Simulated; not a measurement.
# SrCo2P2 in the ThCr2Si2-type structure

Method: r²SCAN, scalar-relativistic; collinear spin; PAW, 500 eV, 10×10×10 k-mesh, Gaussian smearing of 0.05 eV; PAW files: the program's generated set soft_2.

```
Sr Co P
1.0
    -1.89314    1.89314    5.73837
     1.89314   -1.89314    5.73837
     1.89314    1.89314   -5.73837
Sr Co P
1 2 2
Cartesian
  0.0000 0.0000 0.0000
  0.0000 1.8931 2.8692
  1.8931 0.0000 2.8692
  0.0000 0.0000 3.9757
  0.0000 0.0000 7.5010
```

The start was a prototype's sites filled with these elements; the Crystallography Open Database holds the compound in this structure.

Magnetic state: ferromagnetic, site spin moments Co 0.55 μB.

Question: Which orbitals carry the states at the Fermi level, and how many states are there?

Answer: Within 0.1 eV of it: Co 3d 57 %, P 3p 36 % (shares among the projected shells). The density of states at the Fermi level is about 2.4 states/eV per cell, averaged over 0.3 eV.

Density of states (tetrahedra, averaged over 0.3 eV; states/eV per cell of 5 atoms; energy in eV from the Fermi level):

| E (eV) | DOS |
| --- | --- |
| -5.80 | 3.9 |
| -5.50 | 2.5 |
| -5.20 | 1.1 |
| -4.90 | 1.8 |
| -4.60 | 4.4 |
| -4.30 | 8.7 |
| -4.00 | 8.3 |
| -3.70 | 4.1 |
| -3.40 | 1.9 |
| -3.10 | 1.7 |
| -2.80 | 1.8 |
| -2.50 | 3.3 |
| -2.20 | 4.7 |
| -1.90 | 6.6 |
| -1.60 | 8.9 |
| -1.30 | 5.3 |
| -1.00 | 4.7 |
| -0.70 | 3.0 |
| -0.40 | 3.2 |
| -0.10 | 2.5 |
| 0.20 | 2.5 |
| 0.50 | 2.7 |
| 0.80 | 4.1 |
| 1.10 | 3.5 |
| 1.40 | 2.3 |
| 1.70 | 1.8 |
| 2.00 | 1.4 |
| 2.30 | 1.3 |
| 2.60 | 1.2 |
| 2.90 | 0.9 |
| 3.20 | 1.2 |
| 3.50 | 1.5 |
| 3.80 | 1.6 |
| 4.10 | 2.7 |
| 4.40 | 4.0 |
| 4.70 | 4.1 |
| 5.00 | 5.0 |

The run wasn't fully tested for a lower electronic state. Site moments are of spin, integrated over atomic spheres.

Timing: the run behind this (5 atoms in its input, 3 SCF iterations) needed 2 min of wall time on 4 threads of Arm Neoverse V1, with a peak memory of 1.5 GiB. Launch command: `dft run input.yaml --threads 4 --pin off --max-ram 7168MiB --backend cpu --events-out ev --progress --plain --runs-dir out`. The host was shared, so the time is rough. The program was a development build.
